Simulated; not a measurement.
These are results of DFT PBE, scalar-relativistic, plane waves, PAW, not measurements. Each cell gets a short relaxation within its symmetry: 420 eV, a coarse mesh through Γ, smearing of 0.15 eV, at most 16 steps to 0.08 eV/Å and 0.8 GPa. No spin polarisation. Energies are free energies per atom, good to about 0.1 eV/atom between metallic cells, end volumes are rough, and groups of ends are read at 0.1 Å.

Two unrelaxed guesses for Rb3Sc2N3:

A.

```yaml
crystal:
  lattice:
    - [2.89230, 1.66987, 6.87264]
    - [-2.89230, 1.66987, 6.87264]
    - [0.00000, -3.33974, 6.87264]
  atoms:
    - { symbol: Rb, position: [0.50000, 0.50000, 0.50000] }
    - { symbol: Rb, position: [0.09260, 0.09260, 0.09260] }
    - { symbol: Rb, position: [0.90740, 0.90740, 0.90740] }
    - { symbol: Sc, position: [0.75440, 0.75440, 0.75440] }
    - { symbol: Sc, position: [0.24560, 0.24560, 0.24560] }
    - { symbol: N, position: [0.50000, 0.50000, 0.00000] }
    - { symbol: N, position: [0.00000, 0.50000, 0.50000] }
    - { symbol: N, position: [0.50000, 0.00000, 0.50000] }
```

B.

```yaml
crystal:
  lattice:
    - [5.92856, 0.00000, 0.00000]
    - [-2.96428, 5.13428, 0.00000]
    - [0.00000, 0.00000, 6.98671]
  atoms:
    - { symbol: Rb, position: [0.66667, 0.33333, 0.00000] }
    - { symbol: Rb, position: [0.66667, 0.33333, 0.50000] }
    - { symbol: Rb, position: [0.33333, 0.66667, 0.00000] }
    - { symbol: Sc, position: [0.00000, 0.00000, 0.23911] }
    - { symbol: Sc, position: [0.00000, 0.00000, 0.76089] }
    - { symbol: N, position: [0.00000, 0.00000, 0.00000] }
    - { symbol: N, position: [0.00000, 0.00000, 0.50000] }
    - { symbol: N, position: [0.33333, 0.66667, 0.50000] }
```

Question: Compare their energies before and after the relaxation.

Answer: As given, B is lower by 0.18 eV/atom. Relaxed, A is lower by 0.83 eV/atom, so the order turns round. A goes from R-3m at 24.9 Å³/atom to R-3m at 29.8 Å³/atom and gains 1.43 eV/atom. B goes from P-6m2 at 26.6 Å³/atom to P-6m2 at 30.1 Å³/atom and gains 0.42 eV/atom. The closest pair in A goes from Sc–N at 2.46 Å to Sc–N at 2.01 Å. The closest pair in B goes from Sc–N at 1.67 Å to Sc–N at 1.86 Å. At the end: counting N atoms around Rb and Sc (those within 1.25 times the shortest such distance or 1.15 times the sum of covalent radii, 1.27 where that leaves under three; a plus sign parts nearer from farther groups; the shortest distance is added where it exceeds 1.18 times the sum of covalent radii; a slash parts the counts of unlike sites), A has Rb 6 from 3.6 Å/6 from 3.7 Å, Sc 3 and B has Rb 3/3+2/6, Sc 1+1.

Of two of the runs behind this (PBE cell relaxation; inputs of 8 atoms), the shorter needed 77 s of wall time and the longer 1.9 min, on one thread of Arm Neoverse N1. Launch command: `dft run input.yaml --threads 1 --pin off --max-ram 2560MiB --backend cpu --events-out ev --progress --plain --runs-dir out`. The hosts were shared, so the times are rough. The program was a development build.
